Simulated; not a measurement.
Theory: DFT PBE, scalar-relativistic, plane waves, PAW. Cutoff 420 eV, Γ-centred meshes of about 0.25 Å⁻¹ or finer for metals and 0.3 Å⁻¹ for insulators (2π included), Gaussian smearing. Collinear spin where magnetic atoms keep a moment.

These relaxed cells of IrPt2 all derive from the fcc lattice, more or less distorted, and differ in how Ir and Pt are arranged on its sites.

Cell 1. (no moments)

```cif
data_structure
_symmetry_space_group_name_H-M 'P4/nmm:1'
_symmetry_Int_Tables_number 129
_cell_length_a 2.7699
_cell_length_b 2.7699
_cell_length_c 11.9363
_cell_angle_alpha 90.000
_cell_angle_beta 90.000
_cell_angle_gamma 90.000
_cell_volume 91.58
loop_
_atom_site_label
_atom_site_type_symbol
_atom_site_symmetry_multiplicity
_atom_site_Wyckoff_symbol
_atom_site_fract_x
_atom_site_fract_y
_atom_site_fract_z
_atom_site_occupancy
Ir1 Ir 2 c 0.00000 0.50000 0.92332 1
Pt1 Pt 2 c 0.00000 0.50000 0.58570 1
Pt2 Pt 2 c 0.00000 0.50000 0.24194 1
```

Cell 2. (no moments)

```cif
data_structure
_symmetry_space_group_name_H-M 'Immm'
_symmetry_Int_Tables_number 71
_cell_length_a 2.7965
_cell_length_b 3.9203
_cell_length_c 8.3435
_cell_angle_alpha 90.000
_cell_angle_beta 90.000
_cell_angle_gamma 90.000
_cell_volume 91.47
loop_
_atom_site_label
_atom_site_type_symbol
_atom_site_symmetry_multiplicity
_atom_site_Wyckoff_symbol
_atom_site_fract_x
_atom_site_fract_y
_atom_site_fract_z
_atom_site_occupancy
Ir1 Ir 2 a 0.00000 0.00000 0.00000 1
Pt1 Pt 4 i 0.50000 0.50000 0.83514 1
```

Cell 3. (no moments)

```cif
data_structure
_symmetry_space_group_name_H-M 'P-3m1'
_symmetry_Int_Tables_number 164
_cell_length_a 2.7953
_cell_length_b 2.7953
_cell_length_c 6.7642
_cell_angle_alpha 90.000
_cell_angle_beta 90.000
_cell_angle_gamma 120.000
_cell_volume 45.77
loop_
_atom_site_label
_atom_site_type_symbol
_atom_site_symmetry_multiplicity
_atom_site_Wyckoff_symbol
_atom_site_fract_x
_atom_site_fract_y
_atom_site_fract_z
_atom_site_occupancy
Ir1 Ir 1 a 0.00000 0.00000 0.00000 1
Pt1 Pt 2 d 0.33333 0.66667 0.32843 1
```

Cell 4. (no moments)

```cif
data_structure
_symmetry_space_group_name_H-M 'I4/mmm'
_symmetry_Int_Tables_number 139
_cell_length_a 2.7864
_cell_length_b 2.7864
_cell_length_c 11.8003
_cell_angle_alpha 90.000
_cell_angle_beta 90.000
_cell_angle_gamma 90.000
_cell_volume 91.62
loop_
_atom_site_label
_atom_site_type_symbol
_atom_site_symmetry_multiplicity
_atom_site_Wyckoff_symbol
_atom_site_fract_x
_atom_site_fract_y
_atom_site_fract_z
_atom_site_occupancy
Ir1 Ir 2 a 0.00000 0.00000 0.00000 1
Pt1 Pt 4 e 0.00000 0.00000 0.33707 1
```

Question: Rank the orderings by energy per atom.

Answer: Cell 1 (P4/nmm) is lowest; cell 3 (P-3m1) lies 54 meV/atom higher, cell 4 (I4/mmm) lies 67 meV/atom higher and cell 2 (Immm) lies 81 meV/atom higher. Cell 1, 15.3 Å³/atom, no gap on its mesh: around Ir lie 8 Ir at 2.68–2.77 Å and 4 Pt at 2.78 Å; Pt on its first site has 12 Pt at 2.77–2.84 Å; around Pt on its second site lie 8 Pt at 2.77–2.84 Å and 4 Ir at 2.78 Å. Cell 3, 15.3 Å³/atom, no gap on its mesh: Ir is surrounded by 6 Pt at 2.75 Å and 6 Ir at 2.80 Å; Pt has 3 Ir at 2.75 Å and 9 Pt at 2.80–2.83 Å. Cell 4, 15.3 Å³/atom, no gap on its mesh: Ir is surrounded by 8 Pt at 2.75 Å and 4 Ir at 2.79 Å; Pt is surrounded by 4 Ir at 2.75 Å and 8 Pt at 2.79–2.85 Å. Cell 2, 15.2 Å³/atom, no gap on its mesh: Ir is surrounded by 10 Pt at 2.77–2.80 Å and 2 Ir at 2.80 Å; Pt has 7 Pt at 2.75–2.80 Å and 5 Ir at 2.77–2.80 Å.

The k mesh leaves some 4 meV/atom of noise in the energy of each metallic cell. Spin–orbit coupling, which can matter for Ir and Pt, is left out. A magnetic state wasn't ruled out in cells without spin, among them P4/nmm. Trial moments fell under 0.15 μB along the way in Immm, P-3m1 and I4/mmm; another start might hold them. With atoms moved at random, cell 1 and cell 3 came back. Cell 2 and cell 4 had no clear such test and can be saddle points. Other orderings may lie lower. Some structure types and database cells were kept out of the candidates from the start, so a known form may be missing.

Wall-clock times, where recorded: PBE single point (3 runs, 3 atoms), 5.8 to 18 s each on one thread; PBE cell relaxation (4 runs, 3 to 6 atoms), 75 s to 2 min each on one thread; PBE phonon run, 23 min on 3 threads. They ran on Intel Xeon Platinum 8488C (Sapphire Rapids). Launch command of the longest: `dft run input.yaml --threads 3 --pin off --max-ram 7680MiB --backend cpu --events-out ev --progress --plain --runs-dir out`. This isn't a like-for-like benchmark. The hosts were shared, and the program was a development build.
